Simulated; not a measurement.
Theory: DFT PBE, scalar-relativistic, plane waves, PAW. All cells share a 420 eV cutoff and Γ-centred k meshes spaced at most about 0.3 Å⁻¹ (about 0.25 or finer for metals, 2π included). No spin polarisation.

Each guess is relaxed in cell and atoms at zero pressure, on a coarse mesh first where it starts far from rest and then on a converged one. The steps can't lower the symmetry of the start, but it can rise. Energies are static (0 K, no zero-point motion).

Two unrelaxed guesses for Ga3SbN2:

A.

Space group P4/mmm (No. 123). a = 3.189 Å, b = 3.189 Å, c = 9.776 Å, α = 90.00°, β = 90.00°, γ = 90.00°
```tsv
atom	site	symmetry	x	y	z
Ga	2h	4mm	0.5000	0.5000	0.1817
Ga	1d	4/mmm	0.5000	0.5000	0.5000
Sb	1a	4/mmm	0.0000	0.0000	0.0000
N	2g	4mm	0.0000	0.0000	0.3393
```

B.

Space group P6/mmm (No. 191). a = 5.998 Å, b = 5.998 Å, c = 3.293 Å, α = 90.00°, β = 90.00°, γ = 120.00°
| atom | site | symmetry | x | y | z |
| --- | --- | --- | --- | --- | --- |
| Ga | 3g | mmm | 0.5000 | 0.0000 | 0.5000 |
| Sb | 1a | 6/mmm | 0.0000 | 0.0000 | 0.0000 |
| N | 2c | -6m2 | 0.3333 | 0.6667 | 0.0000 |

Problem. Where do they end, and which end is lower?

Solution. A ends lower, by 217 meV/atom. A: P4/mmm at 16.6 Å³/atom → P4/mmm at 15.4 Å³/atom; B: P6/mmm at 17.1 Å³/atom → P6/mmm at 14.5 Å³/atom. The shortest distance is 2.14 Å (Ga–N) in the end of A and 2.24 Å (Ga–N) in the end of B. The end of A holds Sb–Sb nets (shortest 2.92 Å); the end of B holds Sb–Sb chains (shortest 2.95 Å). End of A. Conventional cell: a = 2.917 Å, c = 10.879 Å. Ga on a site of symmetry 4mm has 4 N at 2.14 Å and 1 Ga at 2.58 Å; Sb is surrounded by 2 N at 2.28 Å and 4 Sb at 2.92 Å; N has 4 Ga at 2.14 Å and 1 Sb at 2.28 Å; 1 more site not described. End of B. Conventional cell: a = 5.840 Å, c = 2.955 Å. Ga has 4 N at 2.24 Å, 6 Ga at 2.92–2.95 Å and 4 Sb at 3.27 Å; Sb has 2 Sb at 2.95 Å, 12 Ga at 3.27 Å and 6 N at 3.37 Å; around N lie 6 Ga at 2.24 Å, 2 N at 2.95 Å, 3 Sb at 3.37 Å and 3 N at 3.37 Å.

Ends held by symmetry can be saddle points. Even the lowest of the cells shown lies +0.33 eV/atom against the elements. These runs have no spin–orbit coupling, which can matter for Sb. Some types were kept out of the candidates beforehand, so the set may lack a known form.
